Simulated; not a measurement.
Level of theory: DFT PBE, scalar-relativistic, plane waves, PAW. Settings: cutoff 420 eV, Γ-centred meshes spaced at most about 0.3 Å⁻¹, and about 0.25 Å⁻¹ or finer for metals (2π included), Gaussian smearing. No spin polarisation.

These are static total energies at zero pressure.

Problem. Which of these relaxed structures of Be3SeO2 is the lowest in energy?
A.

```cif
data_structure
_symmetry_space_group_name_H-M 'P6/mmm'
_symmetry_Int_Tables_number 191
_cell_length_a 5.1612
_cell_length_b 5.1612
_cell_length_c 3.6459
_cell_angle_alpha 90.000
_cell_angle_beta 90.000
_cell_angle_gamma 120.000
_cell_volume 84.11
loop_
_atom_site_label
_atom_site_type_symbol
_atom_site_symmetry_multiplicity
_atom_site_Wyckoff_symbol
_atom_site_fract_x
_atom_site_fract_y
_atom_site_fract_z
_atom_site_occupancy
Be1 Be 3 f 0.50000 0.00000 0.00000 1
Se1 Se 1 b 0.00000 0.00000 0.50000 1
O1 O 2 c 0.66667 0.33333 0.00000 1
```

B.

```cif
data_structure
_symmetry_space_group_name_H-M 'P4mm'
_symmetry_Int_Tables_number 99
_cell_length_a 3.6172
_cell_length_b 3.6172
_cell_length_c 5.7451
_cell_angle_alpha 90.000
_cell_angle_beta 90.000
_cell_angle_gamma 90.000
_cell_volume 75.17
loop_
_atom_site_label
_atom_site_type_symbol
_atom_site_symmetry_multiplicity
_atom_site_Wyckoff_symbol
_atom_site_fract_x
_atom_site_fract_y
_atom_site_fract_z
_atom_site_occupancy
Be1 Be 2 c 0.50000 0.00000 0.64222 1
Be2 Be 1 b 0.50000 0.50000 0.33990 1
Se1 Se 1 b 0.50000 0.50000 0.87560 1
O1 O 2 c 0.50000 0.00000 0.39137 1
```

Solution. A. The other, B, lies 0.32 eV/atom higher. Forms: A P6/mmm; B P4mm. Counting O or Se atoms around Be (for each partner element, those within 1.25 times its shortest distance or 1.15 times the sum of covalent radii, where it is the nearest in units of that sum or under 1.3; a plus sign parts groups by distance over the sum of covalent radii; a slash parts the counts of unlike sites): A has Be 2; B has Be 1+2/5+1. Both come from invented guesses. Shaken at random and relaxed again, B falls into a cell with space group Cm (No. 8), 0.72 eV/atom lower and the lowest form computed, so it is a saddle point or a shallow minimum.

No dispersion correction is applied, so the spacing and binding between layers, chains or molecules are poorly described (P6/mmm), and this can change margins and order among such cells. Cells without such a test can be saddle points. Some structure types and database cells were kept out of the candidates from the start, so a known form may be missing.
